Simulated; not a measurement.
The calculation used DFT PBE, scalar-relativistic, plane waves, PAW. Settings: cutoff 420 eV, Γ-centred meshes spaced at most about 0.3 Å⁻¹, and about 0.25 Å⁻¹ or finer for metals (2π included), Gaussian smearing. No spin polarisation.

Temperature and zero-point effects are left out.

Compare these two cells of Na2Nb2O, each relaxed at this level.

A.

```yaml
crystal:
  lattice:
    - [2.99879, 0.00000, 0.00000]
    - [0.00000, 2.99879, 0.00000]
    - [0.00000, 0.00000, 10.64490]
  atoms:
    - { symbol: Na, position: [0.00000, 0.00000, 0.00000] }
    - { symbol: Na, position: [0.50000, 0.50000, 0.50000] }
    - { symbol: Nb, position: [0.50000, 0.50000, 0.80609] }
    - { symbol: Nb, position: [0.50000, 0.50000, 0.19391] }
    - { symbol: O, position: [0.50000, 0.50000, 0.00000] }
```

B.

```yaml
crystal:
  lattice:
    - [3.40546, 0.00000, 0.00000]
    - [0.00000, 3.40546, 0.00000]
    - [0.00000, 0.00000, 11.08726]
  atoms:
    - { symbol: Na, position: [0.00000, 0.00000, 0.81309] }
    - { symbol: Na, position: [0.00000, 0.00000, 0.18691] }
    - { symbol: Nb, position: [0.00000, 0.50000, 0.54451] }
    - { symbol: Nb, position: [0.50000, 0.00000, 0.45549] }
    - { symbol: O, position: [0.00000, 0.00000, 0.00000] }
```

Problem. Which would you expect to be lower, and how large is the difference?

Solution. A is lower, by 0.54 eV/atom. A has space group P4/mmm (No. 123), 19.1 Å³/atom and no gap on its mesh; B has space group P-4m2 (No. 115), 25.7 Å³/atom and no gap. Counting Na or Nb atoms around O (for each partner element, those within 1.25 times its shortest distance or 1.15 times the sum of covalent radii, where it is the nearest in units of that sum or under 1.3), A has O 6 and B has O 2. The denser one is the lower, and pressure would at first widen the difference. Even the lower one lies +0.05 eV/atom against the reference forms of the elements (uncorrected), a margin that errors in the energy of the gaseous reference can exceed. In A, Na on its first site has 4 O at 2.12 Å, 8 Nb at 2.96 Å and 4 Na at 3.00 Å; Nb has 1 O at 2.06 Å, 4 Na at 2.96 Å, 4 Nb at 3.00 Å and 1 Na at 3.26 Å; around O lie 2 Nb at 2.06 Å and 4 Na at 2.12 Å; 1 more site not described. In B, Na is surrounded by 1 O at 2.07 Å, 4 Na at 3.41 Å and 2 Nb at 3.43 Å; around Nb lie 4 Nb at 2.60 Å, 4 Nb at 3.41 Å and 2 Na at 3.43 Å; around O lie 2 Na at 2.07 Å. Both come from invented guesses. The lowest form computed isn't among them: it has space group P-3m1 (No. 164), 20.1 Å³/atom and lies 133 meV/atom below the best shown.

A magnetic state wasn't ruled out in cells without spin, among them P4/mmm, P-4m2. Cells relaxed within their symmetry can be saddle points. Some structure types and database cells were kept out of the candidates from the start, so a known form may be missing.
